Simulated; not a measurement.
## BiRh: one input, then a changed one

The structure comes from a relaxation in the same program, started in the zincblende type. Whether it is a known phase or the ground state wasn't checked. The listed cell was then made from it by scaling, straining or moving an atom.

First run: DFT, PBE, all-electron PAW with datasets made for the crystal, scalar-relativistic.

Command: `dft run input.yaml --threads 1 --pin off --max-ram 2048MiB --backend cpu --events-out ev --progress --plain --runs-dir out` The run took 59 s on 1 thread of Intel(R) Xeon(R) 6975P-C (Granite Rapids), with other jobs on the host, peak memory 1.3 GiB.

```yaml
crystal:
  lattice:
    - [-0.015265658, 3.0531315903, 3.0531315903]
    - [3.0531315903, -0.015265658, 3.0531315903]
    - [3.0378659323, 3.0378659323, 0.0]
  atoms:
    - { symbol: Rh, position: [0.0, 0.0, 0.0] }
    - { symbol: Bi, position: [0.25, 0.25, 0.25] }
kpoints:
  mp_grid: { grid: [9, 9, 9] }
scf:
  occupations: { method: fermi_dirac, width: 0.05 }
hamiltonian:
  xc: pbe
  pseudopotentials: { kind: all_electron, datasets: crystal }
output:
  forces: true
  stress: true
  eigenvalues: true
  efg: { contact_densities: true }
```

Result: converged; pressure 0.02 GPa; largest force 0.118 eV/Å; no gap on the k mesh; 13 SCF iterations.

Spin–orbit coupling is left out, though it moves levels of the heavy atoms by tenths of an eV or more.

A second input differs as follows:

```diff
@@ -11,4 +11,5 @@
 scf:
   occupations: { method: fermi_dirac, width: 0.05 }
+  max_iter: 100
 hamiltonian:
   xc: pbe
@@ -19,3 +20,4 @@
   eigenvalues: true
   efg: { contact_densities: true }
+ecutwfc: 0.3
```

**Question.** What is wrong with it, and what does the program do?

**Answer.** The fault is a keyword of another program. The run refused before any iteration. The log ends:
```
  --> <input>:22:1
   |
20 |   eigenvalues: true
21 |   efg: { contact_densities: true }
22 | ecutwfc: 0.3
   | ^ unknown field `ecutwfc`, expected one of crystal, accuracy, basis, kpoints, hamiltonian, magnetization, projection, total_charge, correlation, batch, efield, external_charges, scf, relax, neb, saddle, md, ramp, phonons, dielectric, real_time, elastic, magnetic_configurations, gw, evaluate, workflow, output, checkpoint, execution
```
